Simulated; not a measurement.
Theory: DFT PBE, scalar-relativistic, plane waves, PAW. Settings: cutoff 420 eV, Γ-centred meshes spaced at most about 0.3 Å⁻¹, and about 0.25 Å⁻¹ or finer for metals (2π included), Gaussian smearing. No spin polarisation in the final relaxations.

Temperature and zero-point effects are left out.

Two relaxed structures of ZnCd₃O₄:

A.

```yaml
crystal:
  lattice:
    - [3.32530, 0.00000, 0.00000]
    - [0.00000, 3.32530, 0.00000]
    - [0.00000, 0.00000, 9.26878]
  atoms:
    - { symbol: Zn, position: [0.50000, 0.50000, 0.00000] }
    - { symbol: Cd, position: [0.00000, 0.00000, 0.75847] }
    - { symbol: Cd, position: [0.00000, 0.00000, 0.24153] }
    - { symbol: Cd, position: [0.50000, 0.50000, 0.50000] }
    - { symbol: O, position: [0.00000, 0.00000, 0.00000] }
    - { symbol: O, position: [0.50000, 0.50000, 0.23188] }
    - { symbol: O, position: [0.00000, 0.00000, 0.50000] }
    - { symbol: O, position: [0.50000, 0.50000, 0.76812] }
```

B.

```yaml
crystal:
  lattice:
    - [4.99873, 0.00000, 0.00000]
    - [0.00000, 4.99873, 0.00000]
    - [0.00000, 0.00000, 4.99873]
  atoms:
    - { symbol: Zn, position: [0.00000, 0.00000, 0.00000] }
    - { symbol: Cd, position: [0.00000, 0.50000, 0.50000] }
    - { symbol: Cd, position: [0.50000, 0.00000, 0.50000] }
    - { symbol: Cd, position: [0.50000, 0.50000, 0.00000] }
    - { symbol: O, position: [0.76782, 0.76782, 0.23218] }
    - { symbol: O, position: [0.76782, 0.23218, 0.76782] }
    - { symbol: O, position: [0.23218, 0.76782, 0.76782] }
    - { symbol: O, position: [0.23218, 0.23218, 0.23218] }
```

**Question.** Which is lower in energy, and by how much?

**Answer.** B is lower, by 59 meV/atom. A has Zn and Cd ordered on rock salt sites, space group P4/mmm (No. 123), 12.8 Å³/atom and no gap on its mesh; B has Zn and Cd ordered on zinc blende sites, space group P-43m (No. 215), 15.6 Å³/atom and no gap. Counting O atoms around Cd and Zn (those within 1.25 times the shortest such distance or 1.15 times the sum of covalent radii, 1.27 where that leaves under three; a plus sign parts nearer from farther groups), A has Zn 2+4, Cd 6 and B has Zn 4, Cd 4. The lower one is the more open, so pressure narrows the difference. Both come from invented guesses.

The zero gap of P4/mmm, P-43m may come from the functional, which often closes small gaps. Cells relaxed within their symmetry can be saddle points.

Timing: of two of the runs behind this (PBE cell relaxation; inputs of 8 atoms), the shorter needed 2.1 min of wall time and the longer 3.2 min, on one thread of Intel Xeon at 2.5 GHz (Skylake/Cascade Lake). Launch command: `dft run input.yaml --threads 1 --pin off --max-ram 2560MiB --backend cpu --events-out ev --progress --plain --runs-dir out`. The hosts were shared, and the program was a development build.
